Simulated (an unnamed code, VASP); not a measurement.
**Ru: VASP beside the unnamed code**

File INCAR:

```
PREC = Accurate
ENCUT = 600
EDIFF = 1E-7
ISMEAR = -1
SIGMA = 0.1
LREAL = False
LASPH = True
NELM = 60
ALGO = Fast
ISIF = 3
LWAVE = False
LCHARG = False
GGA = B5
ALDAX = 1.0
AGGAX = 1.0
AGGAC = 1.0
ALDAC = 0.0
IBRION = 2
NSW = 80
EDIFFG = -0.01
```

Contents of KPOINTS:

```
regular mesh
0
Gamma
  10 10 10
```

POSCAR

```
Ru
1.0
    0.0000000000      2.6351714020      2.6351714020
    2.6351714020      0.0000000000      2.6351714020
    2.6351714020      2.6351714020      0.0000000000
Ru
2
Direct
    0.1250000000      0.1250000000      0.1250000000
    0.8750000000      0.8750000000      0.8750000000
```

Input for the unnamed code:

```yaml
crystal:
  lattice:
    - [0.0, 2.635171402, 2.635171402]
    - [2.635171402, 0.0, 2.635171402]
    - [2.635171402, 2.635171402, 0.0]
  atoms:
    - { symbol: Ru, position: [0.125, 0.125, 0.125] }
    - { symbol: Ru, position: [0.875, 0.875, 0.875] }
hamiltonian:
  xc: blyp
  pseudopotentials:
    kind: paw
    paw:
      Ru: "pseudopotentials/Ru.paw"
basis:
  ecutwfc: 420
  fft_grid_basis: typed
kpoints:
  mp_grid: { grid: [10, 10, 10], shift: [0, 0, 0] }
magnetization:
  spin_polarized: false
scf:
  occupations: { method: fermi_dirac, width: 0.1 }
relax:
  max_steps: 60
  f_tol: 0.01
  cell: {}
output:
  write_density: true
  write_potential: true
  elf: true
  volumetric_format: npy
```

The cell was built by a generator and needn't be a form met in nature.

Alike in both runs: task relaxation of cell and atoms; functional BLYP; k mesh 10 × 10 × 10; occupations fermi-dirac, width 0.1 eV; no spin polarisation.

|  | VASP | unnamed code |
| --- | --- | --- |
| version | VASP 6.6.1 | unnamed code |
| potentials or method | VASP PAW PBE potentials, release 64 (Ru_pv) | plane waves (420 eV) with PAW, scalar-relativistic |
| plane-wave cutoff (eV) | 600 | 420 |
| valence electrons in the cell | 28 | 32 |

VASP gave:

```
relaxed volume (Å³/atom)                                     : 21.31
relaxed cell length with the largest relative difference (Å) : 3.921
energy change over the relaxation (meV/atom)                 : -255
```

Problem. Which values does the unnamed code return?

Solution. Relaxed volume (Å³/atom): 21.23; relaxed cell length with the largest relative difference (Å): 3.916; energy change over the relaxation (meV/atom): -241.

The two sets of potentials don't hold the same shells in valence.

Caveats: the volume moved by over 15 %; the PAW data sets were made with another functional, which shifts forces and pressure a little (VASP).

Run times:

|  | VASP | unnamed code |
| --- | --- | --- |
| wall time | not given | 3.5 s |
| run on | 1 core | 2 threads |
| processor | Intel Xeon Platinum 8488C (Sapphire Rapids) | Intel Xeon 6975P-C (Granite Rapids) |
| launch command | `mpirun -np 1 vasp_std > vasp.out` | `dft run input.yaml --threads 2 --pin off --max-ram 5120MiB --backend cpu --events-out ev --progress --plain --runs-dir out` |

Each run was timed once on a host shared with other jobs, which can slow it. The unnamed code's time covers its whole relaxation, of 7 steps. The unnamed code was a development build. These times show the scale of the cost.
